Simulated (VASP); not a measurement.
# TePt (F-43m) in VASP: notebook, part 2 of 3

VASP 6.6.1.

### Step 3. Wannier functions by SCDM, PBE

File POSCAR:

```
TePt
1.0
    0.0000000000      3.2450425500      3.2450425500
    3.2450425500      0.0000000000      3.2450425500
    3.2450425500      3.2450425500      0.0000000000
Pt Te
1 1
Direct
    0.0000000000      0.0000000000      0.0000000000
    0.2500000000      0.2500000000      0.2500000000
```

File INCAR.step1:

```
SYSTEM = TePt
  PREC = Accurate
  ENCUT = 520
  EDIFF = 1E-6
  ISMEAR = 0
  SIGMA = 0.02
  LREAL = .False.
  LASPH = .True.
  NELM = 60
  ALGO = Fast
  ISIF = 2
  LWAVE = .True.
  LCHARG = .True.
  GGA = PE
```

File INCAR.step2:

```
SYSTEM = TePt
  PREC = Accurate
  ENCUT = 520
  EDIFF = 1E-6
  ISMEAR = 0
  SIGMA = 0.02
  LREAL = .False.
  LASPH = .True.
  NELM = 60
  ALGO = Fast
  ISIF = 2
  LWAVE = .False.
  LCHARG = .False.
  GGA = PE
  ISTART = 1
  ICHARG = 11
  ISYM = -1
  NUM_WANN = 8
  LSCDM = .True.
```

File KPOINTS:

```
regular mesh
0
Gamma
  4 4 4
  0 0 0
```

File KPOINTS_OPT:

```
path GXWKGLUWLK,UX
12
line-mode
reciprocal
 0.0000000000  0.0000000000  0.0000000000  G
 0.5000000000  0.0000000000  0.5000000000  X

 0.5000000000  0.0000000000  0.5000000000  X
 0.5000000000  0.2500000000  0.7500000000  W

 0.5000000000  0.2500000000  0.7500000000  W
 0.3750000000  0.3750000000  0.7500000000  K

 0.3750000000  0.3750000000  0.7500000000  K
 0.0000000000  0.0000000000  0.0000000000  G

 0.0000000000  0.0000000000  0.0000000000  G
 0.5000000000  0.5000000000  0.5000000000  L

 0.5000000000  0.5000000000  0.5000000000  L
 0.6250000000  0.2500000000  0.6250000000  U

 0.6250000000  0.2500000000  0.6250000000  U
 0.5000000000  0.2500000000  0.7500000000  W

 0.5000000000  0.2500000000  0.7500000000  W
 0.5000000000  0.5000000000  0.5000000000  L

 0.5000000000  0.5000000000  0.5000000000  L
 0.3750000000  0.3750000000  0.7500000000  K

 0.6250000000  0.2500000000  0.6250000000  U
 0.5000000000  0.0000000000  0.5000000000  X
```

File KPOINTS_WAN:

```
path GXWKGLUWLK,UX
12
line-mode
reciprocal
 0.0000000000  0.0000000000  0.0000000000  G
 0.5000000000  0.0000000000  0.5000000000  X

 0.5000000000  0.0000000000  0.5000000000  X
 0.5000000000  0.2500000000  0.7500000000  W

 0.5000000000  0.2500000000  0.7500000000  W
 0.3750000000  0.3750000000  0.7500000000  K

 0.3750000000  0.3750000000  0.7500000000  K
 0.0000000000  0.0000000000  0.0000000000  G

 0.0000000000  0.0000000000  0.0000000000  G
 0.5000000000  0.5000000000  0.5000000000  L

 0.5000000000  0.5000000000  0.5000000000  L
 0.6250000000  0.2500000000  0.6250000000  U

 0.6250000000  0.2500000000  0.6250000000  U
 0.5000000000  0.2500000000  0.7500000000  W

 0.5000000000  0.2500000000  0.7500000000  W
 0.5000000000  0.5000000000  0.5000000000  L

 0.5000000000  0.5000000000  0.5000000000  L
 0.3750000000  0.3750000000  0.7500000000  K

 0.6250000000  0.2500000000  0.6250000000  U
 0.5000000000  0.0000000000  0.5000000000  X
```

Potentials or basis: VASP PAW PBE potentials, release 64 (Pt, Te).

On the command line:

```
$ cat potpaw_PBE.64/Pt/POTCAR potpaw_PBE.64/Te/POTCAR > POTCAR
$ cp INCAR.step1 INCAR
$ mpirun -np 1 vasp_std > vasp.out
$ cp INCAR.step2 INCAR
$ mpirun -np 1 vasp_std > vasp.out
```

OUTCAR:

```text
SYSTEM = TePt
   PREC = Accurate
   ENCUT = 520
   EDIFF = 1E-6
   ISMEAR = 0
   LREAL = .False.
   LASPH = .True.
   NELM = 60
   ISIF = 2
   GGA = PE
   ISTART = 1
   ICHARG = 11
   ISYM = -1

 ion  position               nearest neighbor table
   1  0.000  0.000  0.000-   2 2.81   2 2.81   2 2.81   2 2.81
   2  0.250  0.250  0.250-   1 2.81   1 2.81   1 2.81   1 2.81

IMPORTANT INFORMATION: All symmetrisations will be switched off!
NOSYMM: (Re-)initialisation of all symmetry stuff for point group C_1.

----------------------------------------------------------------------------------------

                                     Primitive cell

  volume of cell :      68.3426

  direct lattice vectors                    reciprocal lattice vectors
     0.000000000  3.245042550  3.245042550    -0.154081185  0.154081185  0.154081185
     3.245042550  0.000000000  3.245042550     0.154081185 -0.154081185  0.154081185
     3.245042550  3.245042550  0.000000000     0.154081185  0.154081185 -0.154081185

  length of vectors
     4.589183185  4.589183185  4.589183185     0.266876440  0.266876440  0.266876440

  position of ions in fractional coordinates (direct lattice)
     0.000000000  0.000000000  0.000000000
     0.250000000  0.250000000  0.250000000

  ion indices of the primitive-cell ions
   primitive index   ion index
                 1           1
                 2           2

----------------------------------------------------------------------------------------

 KPOINTS: regular mesh

Automatic generation of k-mesh.
 Grid dimensions read from file:
 generate k-points for:    4    4    4

 Generating k-lattice:

  Cartesian coordinates                     Fractional coordinates (reciprocal lattice)
    -0.038520296  0.038520296  0.038520296     0.250000000  0.000000000  0.000000000
     0.038520296 -0.038520296  0.038520296     0.000000000  0.250000000  0.000000000
[... 87 lines left out ...]
   LEPSILON=     F    determine dielectric tensor
   LRPA    =     F    only Hartree local field effects (RPA)
 non-spin polarized calculation
 RMM-DIIS sequential band-by-band and
 Gauss-broadening in eV      SIGMA  =   0.02
  energy-cutoff  :      520.00
  volume of cell :       68.34
 maximum number of plane-waves:      1856
 NGX is ok and might be reduce to    36

 number of electron      16.0000001 magnetization

 Free energy of the ion-electron system (eV)
  ---------------------------------------------------
  ext. energy  EPLUGINS =         0.00000000
  ---------------------------------------------------
  free energy    TOTEN  =        -8.90851262 eV

  energy without entropy =       -8.90430430  energy(sigma->0) =       -8.90640846

 E-fermi :   3.5668     XC(G=0):  -8.7468

 val. band max:        3.2860250665   @ k =   0.5000  -0.2500   0.2500
 cond. band min:       3.5682371777   @ k =  -0.2500   0.2500  -0.2500
 fundamental gap:      0.2822121112
 Fermi energy:         3.5667574410

 k-point     1 :       0.0000    0.0000    0.0000
  band No.  band energies     occupation
      1      -7.9831      2.00000
      2      -0.0347      2.00000
      3      -0.0347      2.00000
      4      -0.0347      2.00000
      5       1.6673      2.00000
      6       1.6673      2.00000
      7       4.5562      0.00000
      8       5.4323      0.00000
      9       5.4323      0.00000
     10       5.4323      0.00000
     11       9.1811      0.00000
     12       9.1811      0.00000
[... 331 lines left out ...]
 k-point    24 :      -0.2500    0.2500    0.2500
  band No.  band energies     occupation
      1      -7.3847      2.00000
      2      -0.7201      2.00000
      3       0.2078      2.00000
      4       0.3738      2.00000
      5       1.5924      2.00000
      6       1.7565      2.00000
      7       2.0455      2.00000
      8       3.1923      2.00000
      9       3.5682      0.91667
     10       7.3481      0.00000
     11       8.8405      0.00000
     12      10.8203      0.00000

 [... further k-points ...]

------------------------ aborting loop because EDIFF is reached ----------------------------------------

  FORCE on cell =-STRESS in cart. coord.  units (eV):
  Direction    XX          YY          ZZ          XY          YZ          ZX
  --------------------------------------------------------------------------------------
  -------------------------------------------------------------------------------------
  Total       -4.4035160     -4.4034189     -4.4034031     -0.0000113     -0.0000161      0.0000218
  in kB     -103.2331024   -103.2308266   -103.2304549     -0.0002644     -0.0003780      0.0005100
  external PRESSURE =    -103.2314613 kB  Pullay stress =       0.0000000 kB

 VOLUME and BASIS-vectors are now :
 -----------------------------------------------------------------------------
  energy-cutoff  :      520.00
  volume of cell :       68.34
      direct lattice vectors                 reciprocal lattice vectors
     0.000000000  3.245042550  3.245042550    -0.154081185  0.154081185  0.154081185
     3.245042550  0.000000000  3.245042550     0.154081185 -0.154081185  0.154081185
     3.245042550  3.245042550  0.000000000     0.154081185  0.154081185 -0.154081185

 POSITION                                       TOTAL-FORCE (eV/Angst)
 -----------------------------------------------------------------------------------
      0.00000      0.00000      0.00000        -0.000006      0.000007     -0.000051
      1.62252      1.62252      1.62252         0.000006     -0.000007      0.000051
 -----------------------------------------------------------------------------------
    total drift:                               -0.000020      0.000029     -0.000139

  FREE ENERGIE OF THE ION-ELECTRON SYSTEM (eV)
  ---------------------------------------------------
  free  energy   TOTEN  =        -8.9085126176 eV

  energy  without entropy=       -8.9043042956  energy(sigma->0) =       -8.90640846
```

OUTCAR.step1:

```text
SYSTEM = TePt
   PREC = Accurate
   ENCUT = 520
   EDIFF = 1E-6
   ISMEAR = 0
   LREAL = .False.
   LASPH = .True.
[... 325 lines left out ...]
      0.00000      0.00000      0.00000        -0.000000     -0.000000     -0.000000
      1.62252      1.62252      1.62252         0.000000      0.000000      0.000000
 -----------------------------------------------------------------------------------
    total drift:                               -0.000000     -0.000000     -0.000000

  FREE ENERGIE OF THE ION-ELECTRON SYSTEM (eV)
  ---------------------------------------------------
  free  energy   TOTEN  =        -8.9049029240 eV

  energy  without entropy=       -8.9006946020  energy(sigma->0) =       -8.90279876
```

Run time: 55 s. Hardware: 1 thread of Intel Xeon 6975P-C (Granite Rapids), shared host; peak memory 0.27 GiB.

What came out:

- Band gap along the path: none (metal or under the smearing width)

Levels at the corners of the path, in eV from the Fermi level:
| point | band 5 | band 6 | band 7 | band 8 | band 9 | band 10 | band 11 | band 12 |
| --- | --- | --- | --- | --- | --- | --- | --- | --- |
| Γ | -1.88 | -1.88 | 0.99 | 1.86 | 1.86 | 1.86 | 5.61 | 5.61 |
| X | -1.79 | -1.76 | -1.71 | -0.73 | -0.73 | 3.81 | 4.01 | 8.86 |
| X | -1.79 | -1.76 | -1.71 | -0.73 | -0.73 | 3.81 | 4.01 | 8.86 |
| W | -2.00 | -1.72 | -1.43 | -1.31 | -0.28 | 4.58 | 5.82 | 6.56 |
| W | -2.00 | -1.72 | -1.43 | -1.31 | -0.28 | 4.58 | 5.82 | 6.56 |
| K | -2.07 | -1.83 | -1.46 | -0.91 | -0.21 | 3.93 | 5.24 | 8.04 |
| K | -2.07 | -1.83 | -1.46 | -0.91 | -0.21 | 3.93 | 5.24 | 8.04 |
| Γ | -1.88 | -1.88 | 0.99 | 1.86 | 1.86 | 1.86 | 5.61 | 5.61 |
| Γ | -1.88 | -1.88 | 0.99 | 1.86 | 1.86 | 1.86 | 5.61 | 5.61 |
| L | -1.82 | -1.82 | -1.70 | 0.70 | 0.70 | 2.38 | 6.49 | 6.49 |
| L | -1.82 | -1.82 | -1.70 | 0.70 | 0.70 | 2.38 | 6.49 | 6.49 |
| U | -2.07 | -1.83 | -1.46 | -0.91 | -0.21 | 3.93 | 5.24 | 8.04 |
| U | -2.07 | -1.83 | -1.46 | -0.91 | -0.21 | 3.93 | 5.24 | 8.04 |
| W | -2.00 | -1.72 | -1.43 | -1.31 | -0.28 | 4.58 | 5.82 | 6.56 |
| W | -2.00 | -1.72 | -1.43 | -1.31 | -0.28 | 4.58 | 5.82 | 6.56 |
| L | -1.82 | -1.82 | -1.70 | 0.70 | 0.70 | 2.38 | 6.49 | 6.49 |
| L | -1.82 | -1.82 | -1.70 | 0.70 | 0.70 | 2.38 | 6.49 | 6.49 |
| K | -2.07 | -1.83 | -1.46 | -0.91 | -0.21 | 3.93 | 5.24 | 8.04 |
| U | -2.07 | -1.83 | -1.46 | -0.91 | -0.21 | 3.93 | 5.24 | 8.04 |
| X | -1.79 | -1.76 | -1.71 | -0.73 | -0.73 | 3.81 | 4.01 | 8.86 |

Caveat: the k mesh is coarse (spacing up to 0.42 Å⁻¹), so the values aren't converged; spin-orbit coupling is left out, which moves the levels of the heavy elements.

### Step 4. Single point, PBEsol+U, non-collinear spin, random start, spin-orbit coupling

File INCAR:

```
  ALGO = Fast
  EDIFF = 1E-7
  ENCUT = 520
  GGA = PS
  GGA_COMPAT = F
  ISIF = 2
  ISMEAR = 0
  LASPH = T
  LCHARG = T
  LDAU = T
  LDAUJ = 0 0
  LDAUL = 2 -1
  LDAUPRINT = 1
  LDAUTYPE = 2
  LDAUU = 6 0
  LMAXMIX = 4
  LORBIT = 11
  LORBMOM = T
  LREAL = F
  LSORBIT = T
  LVHAR = T
  LWAVE = F
  MAGMOM = 0.283 -0.007 -0.188 0 0 0
  NBANDS = 28
  NELM = 100
  PREC = Accurate
  SIGMA = 0.05
```

File KPOINTS:

```
k-points
0
Gamma
  5 5 5
```

POSCAR is that of step 3.

On the command line:

```
$ cat potpaw_PBE.64/Pt/POTCAR potpaw_PBE.64/Te/POTCAR > POTCAR
$ mpirun -np 1 vasp_ncl > vasp.out
```

Wall time 30 min (1 thread of AMD EPYC 7R43 (Zen 3), shared host); peak memory 0.59 GiB.

It converged, with:

| Quantity | Value |
| --- | --- |
| Free energy | -6.1383 eV |
| Pressure | -13.9 GPa |
| Net moment | 0.00 μB per cell |
| Valence electrons inside the program's atomic spheres | Pt 9.43; Te 3.17 |

Moments on the atoms (μB; x, y, z):
```
Pt  0.00 0.00 0.00
Te  0.00 0.00 0.00
```

Caveat: the PAW data sets were made with another functional, which shifts forces and pressure a little; the U is typed as a test and isn't derived for this compound.

[end of part 2 of 3]
